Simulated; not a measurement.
Cu Kα1 powder pattern (kinematic, no thermal factors).
2θ (°) (relative intensity): 20.81 (49), 29.34 (11), 29.60 (21), 36.24 (24), 42.16 (100), 42.35 (49), 47.64 (11), 52.35 (8), 56.94 (13), 60.85 (8), 61.45 (16), 65.05 (4), 65.62 (2), 69.11 (3), 69.53 (3), 69.67 (3), 73.47 (3), 76.94 (16), 77.33 (32), 80.75 (4), 81.27 (2), 88.65 (4)

The pattern is computed from a structure relaxed with DFT PBE, scalar-relativistic, plane waves, PAW. No spin polarisation. Its elements are Ru, Si.

Task: Give the structure.

Result: Si₃Ru.
Space group P4/mmm (No. 123). a = 4.265 Å, b = 4.265 Å, c = 3.042 Å, α = 90.00°, β = 90.00°, γ = 90.00°
| atom | site | symmetry | x | y | z |
| --- | --- | --- | --- | --- | --- |
| Si | 1b | 4/mmm | 0.0000 | 0.0000 | 0.5000 |
| Si | 2f | mmm. | 0.0000 | 0.5000 | 0.0000 |
| Ru | 1d | 4/mmm | 0.5000 | 0.5000 | 0.5000 |

A pattern alone doesn't exclude other cells with like lines; this is the one computed.

Another cell of Si3Ru relaxed alike, in P4/mmm, lies 260 meV/atom lower, so this cell isn't the stable form at this level.

The cell was found from a structure generator's guess, not taken from experiment.

Wall times with 4 atoms in the input, where recorded: PBE cell relaxation (2 runs), 50 to 84 s each; PBE single point, 96 s. They ran on one thread of Intel Xeon Platinum 8259CL (Skylake/Cascade Lake). Each time covers all that its run computed. The hosts were shared with other jobs. The program was a development build.
